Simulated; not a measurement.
Level of theory: DFT, PBE, scalar-relativistic, no spin polarisation; plane waves to 420 eV with PAW datasets, 14×14×14 k-mesh, Gaussian smearing of 0.05 eV. The datasets are the program's generated set soft_2.

The calculation on XCl2, where X is one element, gave:

```json
{
 "Space group": "I4/mmm (No. 139)",
 "Conventional cell": "a = 3.690 Å, b = 3.690 Å, c = 13.599 Å, α = 90.00°, β = 90.00°, γ = 90.00°",
 "Volume": "30.86 Å³/atom",
 "Band gap": "3.08 eV",
 "Smallest direct gap": "3.41 eV",
 "Bader charges": "X 1.25; Cl -0.62 e",
 "Formation energy from the elements (0 K, uncorrected)": "-1.04 eV/atom"
}
```

Sites: X on 2a, Cl on 4e.

Problem. Which element is X?
A. Tl
B. Bi
C. Pb
D. Hg

Solution. C. X is Pb, so the compound is PbCl2.

The start was a prototype's sites filled with these elements. The Crystallography Open Database lists the compound in space group Pnma, so this is a trial structure.

Semilocal functionals underestimate band gaps, commonly by a third or more. Scalar-relativistic only: spin–orbit splittings of the heavy atoms' levels are missing. The structure is layered, and this functional has no dispersion term, so the layers' spacing is poorly fixed, often too long, and so is what hangs on it.

Wall times with 3 atoms in the input, where recorded: PBE fixed-volume relaxation (7 runs), 39 to 56 s each; PBE single point, 48 s. They ran on 2 threads of Arm Neoverse V2. Each time covers all that its run computed. The hosts were shared, and the program was a development build.
